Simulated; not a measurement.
Molecular dynamics on a 2×2×1 supercell (12 atoms) of SiS2 (CdI2 type), relaxed with r2SCAN+rVV10. Forces come from PBEsol: a Nosé-Hoover thermostat at fixed volume, 450 K, steps of 1.5 fs. Classical nuclei, no spin polarisation; a few dozen steps show the first response, not equilibrium. The structure comes from a prototype and may be hypothetical.

```yaml
crystal:
  lattice:
    - [6.5622754358, -1.0e-10, 0.0]
    - [-3.2811377178, 5.683097234, 0.0]
    - [0.0, 0.0, 5.8925371355]
  atoms:
    - { symbol: Si, position: [0.0, 0.0, 0.0] }
    - { symbol: S, position: [0.1666666667, 0.3333333333, 0.2228893843] }
    - { symbol: S, position: [0.3333333333, 0.1666666667, 0.7771106157] }
    - { symbol: Si, position: [0.0, 0.5, 0.0] }
    - { symbol: S, position: [0.1666666667, 0.8333333333, 0.2228893843] }
    - { symbol: S, position: [0.3333333333, 0.6666666667, 0.7771106157] }
    - { symbol: Si, position: [0.5, 0.0, 0.0] }
    - { symbol: S, position: [0.6666666667, 0.3333333333, 0.2228893843] }
    - { symbol: S, position: [0.8333333333, 0.1666666667, 0.7771106157] }
    - { symbol: Si, position: [0.5, 0.5, 0.0] }
    - { symbol: S, position: [0.6666666667, 0.8333333333, 0.2228893843] }
    - { symbol: S, position: [0.8333333333, 0.6666666667, 0.7771106157] }
kpoints:
  mp_grid: { grid: [3, 3, 3] }
hamiltonian:
  xc: pbesol
scf:
  occupations: { method: fermi_dirac, width: 0.039 }
md:
  ensemble: nvt_nose_hoover
  temperature: 450
  timestep: 1.5
  n_steps: 20
  initial_velocities: maxwell_boltzmann
  seed: 5093
```

Command: `dft run input.yaml --threads 4 --pin off --max-ram 3686MiB --backend cpu --events-out ev --progress --plain --runs-dir out`. It took 36 s on 4 threads of Arm Neoverse V2, with other jobs on the host; peak host memory 0.6 GiB.

| step | t (fs) | T (K) | free energy F from step 0 (meV/atom) | kinetic energy (meV/atom) | largest force (eV/Å) |
| --- | --- | --- | --- | --- | --- |
| 0 | 0 | 450 | 0.0 | 53.3 | 0.02 |
| 1 | 1.5 | 445 | 0.6 | 52.8 | 0.30 |
| 2 | 3 | 431 | 2.3 | 51.1 | 0.59 |
| 3 | 4.5 | 408 | 5.0 | 48.4 | 0.87 |
| 4 | 6 | 378 | 8.5 | 44.8 | 1.14 |
| 5 | 7.5 | 343 | 12.7 | 40.7 | 1.39 |
| 6 | 9 | 306 | 17.2 | 36.2 | 1.61 |
| 7 | 10.5 | 267 | 21.8 | 31.7 | 1.80 |
| 8 | 12 | 231 | 26.1 | 27.4 | 1.96 |
| 9 | 13.5 | 198 | 30.0 | 23.5 | 2.09 |
| 10 | 15 | 171 | 33.3 | 20.2 | 2.17 |
| 11 | 16.5 | 150 | 35.8 | 17.8 | 2.22 |
| 12 | 18 | 137 | 37.4 | 16.2 | 2.22 |
| 13 | 19.5 | 130 | 38.2 | 15.4 | 2.19 |
| 14 | 21 | 131 | 38.2 | 15.5 | 2.11 |
| 15 | 22.5 | 137 | 37.5 | 16.2 | 2.00 |
| 16 | 24 | 147 | 36.3 | 17.4 | 1.85 |
| 17 | 25.5 | 160 | 34.8 | 18.9 | 1.68 |
| 18 | 27 | 174 | 33.2 | 20.6 | 1.48 |
| 19 | 28.5 | 187 | 31.7 | 22.2 | 1.26 |
| 20 | 30 | 198 | 30.5 | 23.5 | 1.03 |

The temperature starts at 450 K, is lowest at step 13 (130 K, 19.5 fs) and ends at 198 K. The thermostat hasn't had time to restore it. The atoms start on their lattice sites with kinetic energy alone, so much of it first passes into potential energy. By the last step the atoms have moved 0.10 Å in the root mean square, the drift of the whole cell taken out, 0.15 Å at most.

Positions (Å) and forces (eV/Å) at step 20:
```
Si  -0.004   0.058  -0.075    -0.104  -0.869   0.534
S    0.059   1.811   1.404     0.007   0.475  -0.628
S    1.586   0.989   4.543     0.634   0.228   0.120
Si  -1.605   2.796   0.136    -0.224   0.508  -0.515
S   -1.638   4.738   1.323     0.027   0.218  -0.023
S   -0.137   3.755   4.561     0.857   0.252   0.398
Si   3.243   0.013  -0.043     0.280  -0.276   0.088
S    3.370   1.821   1.356    -0.777   0.190  -0.252
S    4.953   1.044   4.553    -0.444  -0.549   0.182
Si   1.597   2.872  -0.020     0.463  -0.087  -0.215
S    1.641   4.707   1.241    -0.171   0.293   0.203
S    3.334   3.819   4.593    -0.546  -0.382   0.108
```
